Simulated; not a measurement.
# CdO (zincblende type): how the settings move a single-point run

Question: which choices in the input matter for CdO (zincblende type)?

Program: an electronic-structure code. Level of theory: reference: DFT, PBE, all-electron LAPW, scalar-relativistic. These are calculated values, not measurements.

## 1. Starting point

It takes space group F-43m (No. 216, cubic). Conventional cell: a = 5.218 Å, b = 5.218 Å, c = 5.218 Å, α = 90.00°, β = 90.00°, γ = 90.00°. Cd (site symmetry -43m) has 4 O at 2.26 Å as nearest neighbours. O (site symmetry -43m) is surrounded by 4 Cd at 2.26 Å.

Coordinates:

```
Cd O
1.0
     0.00000    2.60917    2.60917
     2.60917    0.00000    2.60917
     2.60917    2.60917    0.00000
Cd O
1 1
Direct
  0.00000 0.00000 0.00000
  0.25000 0.25000 0.25000
```

## 2. The reference run

File input.yaml:

```yaml
crystal:
  lattice:
    - [0.0, 2.6091720749, 2.6091720749]
    - [2.6091720749, 0.0, 2.6091720749]
    - [2.6091720749, 2.6091720749, 0.0]
  atoms:
    - { symbol: Cd, position: [0.0, 0.0, 0.0] }
    - { symbol: O, position: [0.25, 0.25, 0.25] }
kpoints:
  mp_grid: { grid: [13, 13, 13] }
scf:
  occupations: { method: fermi_dirac, width: 0.05 }
hamiltonian:
  xc: pbe
  pseudopotentials: { kind: all_electron, lapw: { basis_error: 0.0005 } }
output:
  forces: true
  stress: true
  eigenvalues: true
```

Run with:

```sh
$ dft run input.yaml --threads 1 --pin off --max-ram 2048MiB --backend cpu --events-out ev --progress --plain --runs-dir out
```

## 3. Variant: starting moments, spin_polarized true

input.yaml, as its differences from that of step 2:

```diff
@@ -6,4 +6,4 @@
   atoms:
-    - { symbol: Cd, position: [0.0, 0.0, 0.0] }
-    - { symbol: O, position: [0.25, 0.25, 0.25] }
+    - { symbol: Cd, position: [0.0, 0.0, 0.0], spin: 3.0 }
+    - { symbol: O, position: [0.25, 0.25, 0.25], spin: 2.0 }
 kpoints:
@@ -19 +19,3 @@
   eigenvalues: true
+magnetization:
+  spin_polarized: true
```

Q: Predict the outcome of this session. Wanted: for each run, ending; energy change; pressure; gap; force.

The runs gave:

```
                                     run     ending  energy change  pressure (GPa)  gap (eV)  force (eV/Å)  cycles   time
                               reference  converged              0            -4.0      0.00          0.00       8   34 s
1: starting moments, spin_polarized true  converged   0.0 meV/atom            -4.0      0.00          0.00      15  2 min
```

Residual by cycle in the longest SCF loop of each run; runs are numbered as in the table. The quantity is the density residual dr2, in eV.

```
cycle  reference    run 1
    1       4.58     4.36
    2       2.01   0.0393
    4     0.0644  0.00764
    5     0.0208  0.00264
    6     5.2e-4   1.2e-4
    7     6.0e-6   2.2e-5
    9          -  0.00342
   10          -   1.0e-5
   11          -   6.6e-8
   12          -   4.5e-9
   14          -  9.4e-13
   15          -  1.0e-14
```

What this shows: With the changed spin polarisation the energy stays within 0.5 meV/atom: no moment survives, so both runs end on the same non-magnetic state. Semilocal functionals close small gaps, so the missing gap need not be the real solid's.

Run times: of two timed runs behind this (inputs of 2 atoms), the shorter needed 34 s of wall time and the longer 2 min, on one thread of Arm Neoverse V2. The hosts were shared, so the times are rough. The program was a development build.
